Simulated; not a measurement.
# NaFeAs (P4/nmm): equation of state

One table from this session's results is given with a row withheld; the runs are named, their logs left out.

Method: DFT LDA, scalar-relativistic, plane waves, PAW.

**Starting point**

The structure is tetragonal, space group P4/nmm (No. 129). The conventional cell has a = 3.820 Å, b = 3.820 Å, c = 6.711 Å, α = 90.00°, β = 90.00°, γ = 90.00°. Na (site symmetry 4mm) is surrounded by 5 As at 2.91 to 3.11 Å and 4 Fe at 3.02 Å. Fe (site symmetry -4m2) is surrounded by 4 As at 2.29 Å. As (site symmetry 4mm) is surrounded by 4 Fe at 2.29 Å and 5 Na at 2.91 to 3.11 Å.

Structure file:

```cif
data_structure
_symmetry_space_group_name_H-M 'P 1'
_symmetry_Int_Tables_number 1
_cell_length_a 3.8202
_cell_length_b 3.8202
_cell_length_c 6.7106
_cell_angle_alpha 90.000
_cell_angle_beta 90.000
_cell_angle_gamma 90.000
_cell_volume 97.93
loop_
_atom_site_label
_atom_site_type_symbol
_atom_site_fract_x
_atom_site_fract_y
_atom_site_fract_z
_atom_site_occupancy
Na1 Na 0.50000 0.00000 0.65141 1
Na2 Na 0.00000 0.50000 0.34859 1
Fe1 Fe 0.00000 0.00000 0.00000 1
Fe2 Fe 0.50000 0.50000 0.00000 1
As1 As 0.50000 0.00000 0.18774 1
As2 As 0.00000 0.50000 0.81226 1
```

This cell comes from an earlier session at LDA: 16.322 Å³/atom at -0.02 GPa, on a 10×10×6 mesh.

Volume factors to run: 0.980, 1.020, 0.960, 1.040.

Set-up of the first run:

input.yaml reads:

```yaml
crystal:
  lattice:
    - [3.7945240877, 0.0, 0.0]
    - [0.0, 3.7945240877, 0.0]
    - [0.0, 0.0, 6.6655275192]
  atoms:
    - { symbol: Na, position: [0.5, 0.0, 0.6514134085] }
    - { symbol: Na, position: [0.0, 0.5, 0.3485865915] }
    - { symbol: Fe, position: [0.0, 0.0, 0.0] }
    - { symbol: Fe, position: [0.5, 0.5, 0.0] }
    - { symbol: As, position: [0.5, 0.0, 0.1877445122] }
    - { symbol: As, position: [0.0, 0.5, 0.8122554878] }
basis:
  ecutwfc: 420
  ecutrho_ratio: 4
kpoints:
  mp_grid: { grid: [10, 10, 6] }
hamiltonian:
  xc: lda
scf:
  occupations: { method: gaussian, width: 0.05 }
output:
  forces: true
  stress: true
  eigenvalues: true
relax:
  f_tol: 0.01
  max_steps: 40
  cell: { stress_tol: 0.1, fix: [volume] }
```

Launch:

```sh
$ dft run input.yaml --threads 4 --pin off --max-ram 10240MiB --backend cpu --events-out ev --progress --plain --runs-dir out
```

Steps of the session up to this table: At 0.980 of the relaxed volume; Scaling the volume by 1.020; Volume × 0.960; Volume × 1.040.

One table of the session follows, with a row left open; its other results are not shown here.

It belongs to the step «Energy and pressure against volume». 

| volume (Å³/atom) | energy (meV/atom) | pressure (GPa) |
| --- | --- | --- |
| 15.669 | 5.05 | 2.69 |
| 15.996 | ? | ? |
| 16.322 | 0.00 | -0.02 |
| 16.648 | 1.10 | -1.02 |
| 16.975 | 3.98 | -1.79 |

Estimate the missing values for volume (Å³/atom) = 15.996.

Worked estimate for «energy (meV/atom)». A straight line through the neighbours (15.669, 5.05) and (16.322, 0.00) gives 5.05 + (0.00 − 5.05) × (15.996 − 15.669) / (16.322 − 15.669) = 2.52; a parabola fitted to 3 rows on both sides gives 1.31.

As computed: energy (meV/atom): 1.15; pressure (GPa): 1.22. In «energy (meV/atom)» the line misses by +1.37 and the parabola by +0.16.

Wall-clock times with 6 atoms in the input, where recorded: LDA fixed-volume relaxation (4 runs), 20 to 22 s each; LDA single point, 37 s. They ran on 4 threads of Arm Neoverse V2. The times give a sense of scale, and aren't a controlled comparison. The hosts were shared with other jobs. The program was a development build.
